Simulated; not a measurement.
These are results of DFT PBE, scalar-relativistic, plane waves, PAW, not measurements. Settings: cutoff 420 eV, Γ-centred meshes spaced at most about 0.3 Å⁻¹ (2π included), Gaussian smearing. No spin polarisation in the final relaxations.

These are static total energies at zero pressure. All come from trial cells, and lower structures may exist. Only a and b repeat, and vacuum parts each sheet from its images along c.

Question: Order these relaxed structures of BeBrCl by energy, lowest first, with the energy over the lowest of them.
A.

```
CELL_PARAMETERS angstrom
6.61758 -1.75653 0.00000
-2.39317 4.28989 0.00000
0.00000 0.00000 29.10824
ATOMIC_POSITIONS crystal
Be 0.24999 0.66665 0.28892
Be 0.75001 0.66668 0.28893
Br 0.50000 0.16667 0.33468
Br 0.00000 0.16666 0.33468
Cl 0.00001 0.66668 0.24872
Cl 0.50000 0.66666 0.24873
```

B.

```
CELL_PARAMETERS angstrom
3.39755 -0.02422 0.00000
-1.67663 2.95514 0.00000
0.00000 0.00000 29.10824
ATOMIC_POSITIONS crystal
Be 0.50010 0.49990 0.28895
Br 0.83316 0.16684 0.33670
Cl 0.16674 0.83326 0.24668
```

Answer: A (0 meV/atom), B (243 meV/atom). Forms: A pmm2; B p3m1. Counting Br or Cl atoms around Be (for each partner element, those within 1.25 times its shortest distance or 1.15 times the sum of covalent radii, where it is the nearest in units of that sum or under 1.3): A has Be 4; B has Be 6.

Cells relaxed within their symmetry can be saddle points. The pmm2 cell of BeBrCl came from shaking the p3m1 one. Some structure types and database cells were kept out of the candidates from the start, so a known form may be missing.

Cost: of two of the runs behind this (PBE cell relaxation; inputs of 3 to 6 atoms), the shorter needed 60 s of wall time and the longer 3.8 min, on one thread of Intel Xeon at 2.5 GHz (Skylake/Cascade Lake). Launch command: `dft run input.yaml --threads 1 --pin off --max-ram 2560MiB --backend cpu --events-out ev --progress --plain --runs-dir out`. The hosts were shared with other jobs. The program was a development build.
